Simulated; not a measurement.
Ordered cells of (Cd,Hg)Te on the zincblende lattice and the end members CdTe and HgTe in the same lattice type (35.29 and 35.58 Å³ an atom), all relaxed with r2SCAN; x is the share of Hg. Computed values alone, no measurements; non-magnetic cells, some hypothetical.

- CdHgTe2 (R3m, 4 atoms): space group R3m (No. 160), trigonal; a = 4.647 Å, c = 22.709 Å in the conventional setting, 35.39 Å³ an atom. Cd is surrounded by 4 Te at 2.84 Å; Hg is surrounded by 4 Te at 2.85 Å; Te is surrounded by 3 Cd at 2.84 Å and 1 Hg at 2.85 Å; Te is surrounded by 1 Cd at 2.84 Å and 3 Hg at 2.85 Å.
- CdHgTe2 (P-4m2, 4 atoms): space group P-4m2 (No. 115), tetragonal; a = 4.648 Å, c = 6.549 Å in the conventional setting, 35.38 Å³ an atom. Around Cd lie 4 Te at 2.84 Å; around Te lie 2 Cd at 2.84 Å and 2 Hg at 2.85 Å; around Hg lie 4 Te at 2.85 Å.
- CdHg3Te4 (I-42m, 8 atoms): the symmetry is I-42m (No. 121, tetragonal); conventional cell a = 6.569 Å, c = 13.141 Å, 35.45 Å³ an atom. Cd has 4 Te at 2.84 Å; Te has 1 Cd at 2.84 Å and 3 Hg at 2.85 Å; Hg has 4 Te at 2.85 Å.
- CdHg3Te4 (P-43m, 8 atoms): space group P-43m (No. 215), cubic; a = 6.571 Å in the conventional setting, 35.47 Å³ an atom. Cd has 4 Te at 2.84 Å; Te has 1 Cd at 2.84 Å and 3 Hg at 2.85 Å; Hg has 4 Te at 2.85 Å.

(1) How far does each cell lie from the end members in energy and in volume?

Results:

(1)

| cell | x | energy above the end members (meV/atom) | volume against the straight line (%) |
| --- | --- | --- | --- |
| CdHgTe2 (R3m, 4 atoms) | 0.500 | +2 | -0.1 |
| CdHgTe2 (P-4m2, 4 atoms) | 0.500 | +3 | -0.2 |
| CdHg3Te4 (I-42m, 8 atoms) | 0.750 | -1 | -0.2 |
| CdHg3Te4 (P-43m, 8 atoms) | 0.750 | +1 | -0.1 |

The energies are static r2SCAN values for these orderings, counted from the weighted end members.

Timing: 25 timed runs behind this (inputs of 2 to 8 atoms) took 2.2 s to 3.1 min of wall time each (median 28 s), on 2 to 4 threads of various AMD EPYC, Arm Neoverse and Intel Xeon processors. For example: r2SCAN single point (6 runs), 2.5 to 62 s each; r2SCAN relaxation (6 runs), 6.8 s to 3.1 min each. Launch command of the longest: `dft run input.yaml --threads 2 --pin off --max-ram 29491MiB --backend cpu --events-out ev --progress --plain --runs-dir out`. The times give a sense of scale, and aren't a controlled comparison. The hosts were shared, and the program was a development build.
